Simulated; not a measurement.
# LaPb3: Hubbard U by linear response, PBE +U (La: linear-response) (computed with an electronic-structure code, plane waves, PAW)

```
CELL_PARAMETERS angstrom
4.90600 0.00000 0.00000
0.00000 4.90600 0.00000
0.00000 0.00000 4.90600
ATOMIC_POSITIONS crystal
La 0.00000 0.00000 0.00000
Pb 0.00000 0.50000 0.50000
Pb 0.50000 0.50000 0.00000
Pb 0.50000 0.00000 0.50000
```

Command:

```bash
dft run input.yaml --threads 4 --pin off --max-ram 6144MiB --backend cpu --events-out ev --progress --plain --runs-dir out
```

The input:

```yaml
crystal:
  lattice:
    - [4.9059984847, 0.0, 0.0]
    - [0.0, 4.9059984847, 0.0]
    - [0.0, 0.0, 4.9059984847]
  atoms:
    - { symbol: La, position: [0.0, 0.0, 0.0] }
    - { symbol: Pb, position: [0.0, 0.5, 0.5] }
    - { symbol: Pb, position: [0.5, 0.5, 0.0] }
    - { symbol: Pb, position: [0.5, 0.0, 0.5] }
basis:
  ecutwfc: 420
  ecutrho_ratio: 4
kpoints:
  mp_grid: { grid: [6, 6, 6] }
hamiltonian:
  xc: pbe
  hubbard:
    sites: [{ species: La, l: f, u_eff: linear-response }]
    lr: { qmesh: [2, 2, 2] }
    projectors: atomic
scf:
  occupations: { method: gaussian, width: 0.05 }
output:
  forces: true
  stress: true
  eigenvalues: true
  populations: true
  hubbard: { sites: [{ species: La, l: f }] }
  dos: { projected: true, de: 0.02 }
  write_density: true
  write_potential: true
  elf: true
  volumetric_format: npy
```

Output (shortened):

```
Engine: dft, x86_64-unknown-linux-gnu
davidson cushion auto → on  (block headroom 5 < Hubbard manifold empty extent 7; pin scf.eigensolver.cushion to override)
LR-U cycle 1: input U_eff = [0.000] eV
Crystal: 4 atoms, lattice volume = 118.082 Å³
Basis set: ecut = 420 eV, 2325 PW (Γ), exchange–correlation on 72×72×72 points (8 copies of the dense FFT grid, shifted against one another)
Bands: 32, of which v1, the nominal top of the filled ones, is band 27 counted from 1 (26 counted from 0)
Symmetry: 48 space group operations
Space group: Pm-3m (ITA 221), of the structure as read, at distance tolerance 4.9e-5 Å
k-points: 20 of 216
Initial wavefunctions: pseudopotential atomic-orbital guess
Functional: x = pbe(κ = 0.804, μ = 0.2195149727645171), c = pbe(β = 0.06672455060314922)
[…]
LR-U reference ψ shed before the perturbed-orbit SCFs — 0.02 GiB of wavefunction and exchange-operator storage released
LR-U cycle 1: largest |computed − input| of the U and V asked for = 2.4621 eV
LR-U result after 1 cycle(s), on the 2×2×2 q mesh at shift [0, 0, 0]:
[…]
SCF 2 converged in 8 iterations: F = -41970.753234 eV  dr2 = 1.18e-8
  greatest PAW one-centre occupation: 0.978 electrons in one spin orbital (limit 2), on the Pb atom at site 2 (counted from 0), in its partial waves of l = 2
SCF converged after 8 iterations
Free energy (F): -41970.753234 eV
Harris-Foulkes:  -41970.753234 eV  (|F-HF|=4.77e-9)
Internal energy: -41970.750960 eV  (E = F + TS)
E sigma→0 (E₀):  -41970.752097 eV
Entropy (-TS):   -0.002274 eV (-0.569 meV/atom)
Fermi energy:    12.324439 eV
--- Forces (eV/Å), atoms counted from 1 ---
  atom   1  La    -0.00000000     0.00000000     0.00000000
  atom   2  Pb     0.00000000    -0.00000000     0.00000000
  atom   3  Pb    -0.00000000    -0.00000000    -0.00000000
  atom   4  Pb     0.00000000    -0.00000000     0.00000000
--- Stress (GPa, compression-positive) ---
        3.002689       0.000000       0.000000
       -0.000000       3.002689      -0.000000
        0.000000      -0.000000       3.002689
  P = ⅓ Tr σ = 3.0027 GPa (30.027 kbar)
--- Löwdin populations: 4 sites ---
  site symbol       q [e]
     0     La     10.9583
     1     Pb     13.9733
     2     Pb     13.9733
     3     Pb     13.9733
  spilling = 0.002301 (of n_electrons = 53.000000)
--- Occupation matrices: 1 shell (run DFT+U table (atomic); ε = 2.14e-4) ---
  La0 f_4F: site group Oh (m-3m)
  La0 f_4F -      Tr n = 0.1058  λ = 0.011 0.011 0.011 0.012 0.020 0.020 0.020  [3× z3 0.33 (T1u 1.00) T1u(1.00) | xyz 1.00 (A2u 1.00) A2u(1.00) | 3× z(x2-y2) 0.33 (T2u 1.00) T2u(1.00)]
  Tr n, λ and their labels are of the run-group-symmetrised matrices; stabiliser: 96 of 96 elements of G0×{1,Θ} (closed), max defect 8.7e-17 at τ = 4.5e-5
```

In short: Hubbard U for La (atom 1) = 2.46 eV from χ0 = -0.244 and χ = -0.152 eV⁻¹; gap on the mesh zero (metallic on this mesh); pressure 3.0 GPa.

Time: 21 s on 4 threads of AMD EPYC 7B13 (Zen 3), on a shared host, peak memory 0.79 GiB.

Caveats: U wasn't tested against a finer q mesh; a shell that carries U holds about half an electron or less, so its U is sensitive to the projectors and mainly moves empty levels; filled bands differ between k-points; spin–orbit coupling is left out; stress loosely converged; the cell was built on a prototype listed for this compound, which may not be its ambient form.
